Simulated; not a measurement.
An input:

```yaml
crystal:
  lattice:
    - [3.9263099483, 0.0, 0.0]
    - [-1.9631549741, 3.4002841584, 0.0]
    - [0.0, 0.0, 2.4509216974]
  atoms:
    - { symbol: Mn, position: [0.0, 0.0, 0.0] }
    - { symbol: Mn, position: [0.3333333333, 0.6666666667, 0.5] }
    - { symbol: Mn, position: [0.6666666667, 0.3333333333, 0.5] }
hamiltonian:
  xc: r2scan
  pseudopotentials:
    kind: paw
    paw:
      Mn: "pseudopotentials/Mn.paw"
basis:
  ecutwfc: 500
  fft_grid_basis: typed
kpoints:
  mp_grid: { grid: [11, 11, 15], shift: [0, 0, 0] }
magnetization:
  spin_polarized: false
scf:
  occupations: { method: fermi_dirac, width: 0.1 }
  lower_state_search: "off"
output:
  stress: true
```

Output

```
Engine: dft, x86_64-unknown-linux-gnu
Pseudopotentials: kind: paw
Pseudopotential: Mn, paw, valence charge 15, recommended cutoff 500 eV (meta_gga) 
Functional definition: r2SCAN
  parameter k0 = 0.174
  parameter k1 = 0.065
  parameter a1 = 4.9479
  exchange = r2scan_x(k0 = k0, k1 = k1, a1 = a1)
  correlation = r2scan_c
Crystal: 3 atoms, lattice volume = 32.721 Å³
Basis set: ecut = 500 eV, 843 PW (Γ), exchange–correlation on 120×120×72 points (64 copies of the dense FFT grid, shifted against one another)
Bands: 27, of which v1, the nominal top of the filled ones, is band 23 counted from 1 (22 counted from 0)
Symmetry: 24 space group operations
Space group: P6/mmm (ITA 191), of the structure as read, at distance tolerance 3.2e-5 Å
k-points: 128 of 1815
Non-local potential: Mn, projectors of the file, l = 0: 3, l = 1: 2, l = 2: 3, l = 3: 1
PAW form: soft (Blöchl's): semilocal exchange-correlation on the pseudo side does not see the compensation charge
PAW frozen core: Mn, regenerated for the run's functional (the file was generated under x = pbe(κ = 0.804, μ = 0.2195149727645171), c = pbe(β = 0.06672455060314922))
PAW one-centre angular grid: Mn, 590 points (default); XC on 160 Gauss nodes
Initial density: superposition of atomic densities (neutral atoms: chi_scale 0, normalization atom), corrected by the library's trained network
Initial wavefunctions: pseudopotential atomic-orbital guess
Functional: x = r2scan, c = r2scan; τ floored in thin density (d = 2e-4 eV/Å³)
SCF iter   1: F=-11710.261533 eV  HF=-11710.182236 eV  |F-HF|=7.93e-2  |Δ(HF+E_count)|=         —  Δρ=1.40e-2  dr2=4.03e-2  dr2_τ=1.33e-1  ethr=1.77e-3  ⟨swp⟩=3.4  Hψ=11819  notcnv=0
SCF iter   2: F=-11710.269302 eV  HF=-11710.301541 eV  |F-HF|=3.22e-2  |Δ(HF+E_count)|=   1.19e-1  Δρ=1.19e-2  dr2=4.12e-2  dr2_τ=8.33e-4  ethr=8.96e-5  ⟨swp⟩=2.0  Hψ=8447  notcnv=0
SCF iter   3: F=-11709.551930 eV  HF=-11710.333586 eV  |F-HF|=7.82e-1  |Δ(HF+E_count)|=   3.20e-2  Δρ=4.56e-2  dr2=8.29e-1  dr2_τ=7.66e-3  ethr=8.96e-5  ⟨swp⟩=2.3  Hψ=6142  notcnv=0  recentre
SCF iter   4: F=-11710.298373 eV  HF=-11710.300674 eV  |F-HF|=2.30e-3  |Δ(HF+E_count)|=   3.29e-2  Δρ=5.11e-3  dr2=6.06e-3  dr2_τ=2.04e-4  ethr=8.96e-5  ⟨swp⟩=2.2  Hψ=5963  notcnv=0
SCF iter   5: F=-11710.302770 eV  HF=-11710.302527 eV  |F-HF|=2.43e-4  |Δ(HF+E_count)|=   1.85e-3  Δρ=1.40e-3  dr2=1.75e-4  dr2_τ=2.42e-5  ethr=1.35e-5  ⟨swp⟩=2.0  Hψ=4959  notcnv=0
SCF iter   6: F=-11710.302877 eV  HF=-11710.302889 eV  |F-HF|=1.21e-5  |Δ(HF+E_count)|=   3.62e-4  Δρ=2.35e-4  dr2=1.71e-5  dr2_τ=5.02e-7  ethr=3.88e-7  ⟨swp⟩=2.0  Hψ=6917  notcnv=0
SCF iter   7: F=-11710.302894 eV  HF=-11710.302897 eV  |F-HF|=3.22e-6  |Δ(HF+E_count)|=   8.58e-6  Δρ=1.28e-4  dr2=4.24e-6  dr2_τ=5.56e-8  ethr=3.81e-8  ⟨swp⟩=2.6  Hψ=4775  notcnv=0
SCF iter   8: F=-11710.302897 eV  HF=-11710.302898 eV  |F-HF|=1.91e-7  |Δ(HF+E_count)|=   1.41e-7  Δρ=2.96e-5  dr2=2.46e-7  dr2_τ=1.81e-9  ethr=9.42e-9  ⟨swp⟩=2.0  Hψ=4670  notcnv=0
SCF iter   9: F=-11710.302898 eV  HF=-11710.302898 eV  |F-HF|=9.45e-8  |Δ(HF+E_count)|=   2.69e-9  Δρ=1.67e-5  dr2=1.05e-7  dr2_τ=1.27e-9  ethr=2.22e-10  ⟨swp⟩=4.0  Hψ=12589  notcnv=0
SCF iter  10: F=-11710.302898 eV  HF=-11710.302898 eV  |F-HF|=4.91e-11  |Δ(HF+E_count)|=   3.88e-9  Δρ=5.97e-7  dr2=8.21e-11  dr2_τ=3.25e-12  ethr=2.22e-10  ⟨swp⟩=3.5  Hψ=10176  notcnv=0
SCF 1 converged in 10 iterations: F = -11710.302898 eV  dr2 = 8.21e-11
SCF converged after 10 iterations
Free energy (F): -11710.302898 eV
Harris-Foulkes:  -11710.302898 eV  (|F-HF|=4.91e-11)
Internal energy: -11710.187502 eV  (E = F + TS)
E sigma→0 (E₀):  -11710.245200 eV
Entropy (-TS):   -0.115396 eV (-38.465 meV/atom)
Fermi energy:    19.787854 eV
--- Per-component energies (eV) ---
  E_band       = -545.915526
  E_kinetic    = 925.540626
  E_local      = -4754.732666  (includes V_loc(G=0)·N_el)
  E_nonlocal   = 712.184344
  E_hartree    = 1977.508080
  E_xc         = -335.024799
  E_vxc        = -494.170767  (∫ρ·V_xc dr)
  E_paw        = -3917.690075  (= ΣΔE_a)
  E_vpaw       = -923.863760  (= ΣTr[D̂ρ^β])
  E_aug_tail   = -0.000013  (compensation charges beyond the density's cutoff)
  E_vtau       = 34.111245  (kinetic-family band-sum trace: ∫τ·v_τ [+ j·A + Jᵃ·Aᵃ] dr)
  E_ewald      = -6317.123869
  E_core_change = -0.849129  (= ΣΔE_core)
  E_smearing   = -0.115396  (= −TS)
  E_closure    = -0.000000  (closes the sum)
  Σ components = -11710.302898   (vs F -11710.302898, Δ=0.00e0)
--- Stress (GPa, compression-positive) ---
      -11.294635      -0.000000       0.000000
        0.000000     -11.294635       0.000000
        0.000000       0.000000     -10.228719
  P = ⅓ Tr σ = -10.9393 GPa (-109.393 kbar)
```

Command:

```sh
dft run input.yaml --threads 1 --pin off --max-ram 3584MiB --backend cpu --events-out ev --progress --plain --runs-dir out
```

On 1 thread of Intel(R) Xeon(R) Platinum 8259CL CPU @ 2.50GHz (Skylake/Cascade Lake) (shared host) this took about 24 s of wall time and 24 s of CPU time.
